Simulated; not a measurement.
# Structure search: one Ge₂Cl candidate

These are results of an electronic-structure code, DFT PBE, scalar-relativistic, plane waves, PAW, not measurements. Cutoff 420 eV, Gaussian smearing, Γ-centred meshes. Cell and atoms relax first on a coarse mesh, the cell is then made exact in the group found at 0.06 to 0.08 Å, and last on a converged mesh; the steps can't lower the symmetry of their start. No spin polarisation.

This trial cell of Ge₂Cl was written down by chemical analogy (P-3m1, No. 164). Its size is a guess.

```xyz
6
Lattice="4.0000 0.0000 0.0000 -2.0000 3.4641 0.0000 0.0000 0.0000 11.2000" Properties=species:S:1:pos:R:3 pbc="T T T"
Ge    0.0000    2.3094    2.0496
Ge    2.0000    1.1547    9.1504
Ge    0.0000    0.0000    1.2208
Ge    0.0000    0.0000    9.9792
Cl    0.0000    2.3094    4.2112
Cl    2.0000    1.1547    6.9888
```

Formation energies are uncorrected and refer to the elements' standard structures at the same level (Cl₂ as a molecule).

Task: Where does the relaxation end?

Result: The symmetry stays P-3m1 (No. 164). The volume per atom grows by 12.1 %, from 25.9 to 29.0 Å³. The shortest distance goes from 2.16 Å (Ge–Cl) to 2.18 Å (Ge–Cl). Conventional cell: a = 4.127 Å, c = 11.793 Å. Ge on its first site has 1 Cl at 2.18 Å and 3 Ge at 2.51 Å; Ge on its second site is surrounded by 4 Ge at 2.49–2.51 Å; Cl has 1 Ge at 2.18 Å.

```cif
data_structure
_symmetry_space_group_name_H-M 'P-3m1'
_symmetry_Int_Tables_number 164
_cell_length_a 4.1267
_cell_length_b 4.1267
_cell_length_c 11.7926
_cell_angle_alpha 90.000
_cell_angle_beta 90.000
_cell_angle_gamma 120.000
_cell_volume 173.92
loop_
_atom_site_label
_atom_site_type_symbol
_atom_site_symmetry_multiplicity
_atom_site_Wyckoff_symbol
_atom_site_fract_x
_atom_site_fract_y
_atom_site_fract_z
_atom_site_occupancy
Ge1 Ge 2 d 0.33333 0.66667 0.17157 1
Ge2 Ge 2 c 0.00000 0.00000 0.10562 1
Cl1 Cl 2 d 0.33333 0.66667 0.35636 1
```

Task: Give its energy and gap.

Result:

- Energy over the elements: −0.38 eV/atom
- Gap on the 12×12×4 mesh of the 6-atom cell: 0 eV (the bands meet within 0.015 eV)

It lies below the elements, which doesn't yet make it stable against other compounds or structures.

The last run used Gaussian smearing of 0.10 eV. No dispersion correction is applied, so the spacing and binding between layers, chains or molecules are poorly described. The zero gap may come from the functional, which often closes small gaps, or the cell may be a true semimetal. A later test with randomly moved atoms came back to the same energy, though modes that don't fit the test's cell weren't probed.

Of two of the runs behind this (PBE cell relaxation; inputs of 6 atoms), the shorter needed 62 s of wall time and the longer 7.3 min, on one thread of Intel Xeon at 2.5 GHz (Skylake/Cascade Lake). Launch command: `dft run input.yaml --threads 1 --pin off --max-ram 2560MiB --backend cpu --events-out ev --progress --plain --runs-dir out`. The hosts were shared, so the times are rough. The program was a development build.
